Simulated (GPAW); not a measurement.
Crystal: CuO.

```
Cu O
1.0
     2.83633    0.00000    0.00000
    -1.41816    2.45633    0.00000
     0.00000    0.00000    2.76811
Cu O
1 1
Direct
  0.00000 0.00000 0.00000
  0.66667 0.33333 0.50000
```

Measurements of this composition are mostly on another form, of space group No. 15.

* Program: GPAW 26.7.0
* Task: relaxation of cell and atoms
* Functional: revTPSS
* Potentials or basis: GPAW PAW data sets (gpaw-data 1.2.1)
* Cutoff: 800 eV
* Basis: pw
* k mesh: 8 × 8 × 7
* Occupations: fermi-dirac, width 0.05 eV
* Spin: no spin polarisation

At the start: pressure -6.4 GPa; volume 9.64 Å³/atom.

Problem. How do energy, volume and symmetry change on relaxing?

Solution. Over 6 steps the energy falls by 10.2 meV/atom and the volume is 9.37 Å³/atom (-2.8 %); space group P-6m2 (No. 187, to 0.05 Å).

The path:
```tsv
step	energy change (eV)	largest force (eV/Å)	pressure (GPa)	volume (Å³)
1	0.0000	0.0000	-6.44	19.29
2	-0.0075	0.0000	-4.87	19.13
3	-0.0176	0.0000	1.17	18.58
4	-0.0181	0.0000	0.85	18.61
5	-0.0203	0.0000	-0.26	18.75
6	-0.0204	0.0000	-0.13	18.75
```

Final structure:
```
CELL_PARAMETERS angstrom
2.83913 0.00000 0.00000
-1.41956 2.45876 0.00000
0.00000 0.00000 2.68542
ATOMIC_POSITIONS crystal
Cu 0.00000 0.00000 0.00000
O 0.66667 0.33333 0.50000
```

Caveat: with this Cu data set, volumes or pressures lay over 1.5 % or 2 GPa off other programs in two to four cells of ten; the real-space grid changes only in steps as the cell moves; the PAW data sets were made with another functional, which shifts forces and pressure a little; an odd number of electrons without spin polarisation forces a metal; a magnetic or distorted state may lie lower; the run has no spin polarisation.

The revTPSS cell relaxation behind this (2 atoms in its input) took 4.3 min (wall time) on one thread of Arm Neoverse V2. The host was shared, so the time is rough.
